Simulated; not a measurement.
# YbN: the cost of one run

Program: an electronic-structure code. Level of theory: DFT r²SCAN without U, plane waves, PAW, no spin–orbit coupling unless a run says so. These are calculated values, not measurements.

2 further runs of the same task are left out: 2 that didn't finish.

### 1 The system as given

The structure is cubic, space group Fm-3m (No. 225). Conventional cell: a = 4.785 Å, b = 4.785 Å, c = 4.785 Å, α = 90.00°, β = 90.00°, γ = 90.00°. Around Yb (site symmetry m-3m) lie 6 N at 2.39 Å. N (site symmetry m-3m) is surrounded by 6 Yb at 2.39 Å.

Structure file:

```
Yb N
1.0
     0.00000    2.39260    2.39260
     2.39260    0.00000    2.39260
     2.39260    2.39260    0.00000
Yb N
1 1
Direct
  0.50000 0.50000 0.50000
  0.00000 0.00000 0.00000
```

Magnetic order typed: ferromagnetic.

An earlier series on this cell reached its lowest free state from «from atoms, default search», perhaps among other starts.

### 2 Random orbitals: single harmonics, second filling

File input.yaml:

```yaml
crystal:
  lattice:
    - [0.0, 2.39259873, 2.39259873]
    - [2.39259873, 0.0, 2.39259873]
    - [2.39259873, 2.39259873, 0.0]
  atoms:
    - { symbol: Yb, position: [0.5, 0.5, 0.5], spin: 1.0 }
    - { symbol: "N", position: [0.0, 0.0, 0.0] }
basis:
  ecutwfc: 500
  ecutrho_ratio: 4
kpoints:
  mp_grid: { grid: [7, 7, 7] }
hamiltonian:
  xc: r2scan
  hubbard:
    sites:
      - { site: 0, l: f, u_eff: 0.0, starting_ns: [{ spin: up, occupation_matrix: s0up }, { spin: down, occupation_matrix: s0down }] }
    occupation_matrices:
      s0up:
        matrix:
          - [0.97, 0.0, 0.0, 0.0, 0.0, 0.0, 0.0]
          - [0.0, 0.97, 0.0, 0.0, 0.0, 0.0, 0.0]
          - [0.0, 0.0, 0.97, 0.0, 0.0, 0.0, 0.0]
          - [0.0, 0.0, 0.0, 0.97, 0.0, 0.0, 0.0]
          - [0.0, 0.0, 0.0, 0.0, 0.97, 0.0, 0.0]
          - [0.0, 0.0, 0.0, 0.0, 0.0, 0.97, 0.0]
          - [0.0, 0.0, 0.0, 0.0, 0.0, 0.0, 0.97]
      s0down:
        matrix:
          - [0.97, 0.0, 0.0, 0.0, 0.0, 0.0, 0.0]
          - [0.0, 0.97, 0.0, 0.0, 0.0, 0.0, 0.0]
          - [0.0, 0.0, 0.97, 0.0, 0.0, 0.0, 0.0]
          - [0.0, 0.0, 0.0, 0.97, 0.0, 0.0, 0.0]
          - [0.0, 0.0, 0.0, 0.0, 0.97, 0.0, 0.0]
          - [0.0, 0.0, 0.0, 0.0, 0.0, 0.97, 0.0]
          - [0.0, 0.0, 0.0, 0.0, 0.0, 0.0, 0.02]
    ns_hold: { iters: 12 }
scf:
  occupations: { method: gaussian, width: 0.05 }
  lower_state_search: "off"
  max_iter: 150
output:
  forces: true
  stress: true
  eigenvalues: true
  populations: true
  hubbard: { sites: [{ site: 0, l: f }] }
magnetization:
  spin_polarized: true
```

The typed matrices put 0.97 on the chosen orbitals and 0.02 on the others, and are held for 12 cycles.

The run is started by

```console
dft run input.yaml --threads 2 --pin off --max-ram 3072MiB --backend cpu --events-out ev --progress --plain --runs-dir out
```

Q: Estimate wall time and peak memory on 2 threads of Arm Neoverse V2, shared host.

About 32 s, with a peak of 0.47 GiB.
